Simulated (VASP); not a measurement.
Write the native input for VASP 6.6.1 that does the following.

```yaml
Task: relaxation of the atoms
Functional: r2SCAN
Potentials_or_basis: VASP PAW PBE potentials, release 64 (Cd, F)
Cutoff: 520 eV
k_mesh: 7 × 7 × 7
Occupations: gaussian, width 0.05 eV
Spin: no spin polarisation
Further_INCAR_settings: ALGO = Normal; EDIFF = 1e-06; IBRION = 2; EDIFFG = -0.02; NSW = 60
```

The structure of CdF lies in POSCAR:

```
CdF
1.0
    0.0000000000      2.5312012400      2.5312012400
    2.5312012400      0.0000000000      2.5312012400
    2.5312012400      2.5312012400      0.0000000000
Cd F
1 1
Direct
    0.0174520000      0.0324820000     -0.0099900000
    0.5303350000      0.5023310000      0.4974970000
```

The cell was built by a generator and needn't be a form met in nature.

The cell isn't the ideal one: atoms moved at random, drawn with an rms of 0.1 Å.

The input as run:

INCAR

```
ALGO     = Normal         # electronic algorithm
EDIFF    = 1E-6           # SCF threshold, eV
EDIFFG   = -0.02          # ionic threshold
ENCUT    = 520            # plane-wave cutoff, eV
IBRION   = 2              # ionic algorithm
ISIF     = 2              # what is computed and relaxed
ISMEAR   = 0              # smearing method
LASPH    = True           # aspherical terms in the spheres
LCHARG   = False          # write CHGCAR
LMIXTAU  = True         
LREAL    = False          # projectors in reciprocal space
LWAVE    = False          # write WAVECAR
METAGGA  = R2SCAN         # meta-GGA
NELM     = 60             # most SCF steps
NSW      = 60             # ionic steps
PREC     = Accurate       # precision mode
SIGMA    = 0.05           # smearing width, eV
```

KPOINTS

```
k-points
0
Gamma
  7 7 7
```

Potentials or basis: VASP PAW PBE potentials, release 64 (Cd, F).

Run with:

```console
$ cat potpaw_PBE.64/Cd/POTCAR potpaw_PBE.64/F/POTCAR > POTCAR
$ mpirun -np 1 vasp_std > vasp.out
```

It gave:

```json
{"Energy gained by relaxing": "1.1 meV/atom", "Ionic steps": "5", "Pressure after relaxing": "1.1 GPa", "Largest force after relaxing": "0.015 eV/Å", "Band gap on the k mesh": "none (metal or under the smearing width)"}
```

Caveat: the PAW data sets were made with another functional, which shifts forces and pressure a little; an odd number of electrons without spin polarisation forces a metal; a magnetic or distorted state may lie lower.

Run time: 16 min on 1 thread of Intel(R) Xeon(R) Platinum 8259CL CPU @ 2.50GHz (Skylake/Cascade Lake) (shared host), peak memory 0.23 GiB.
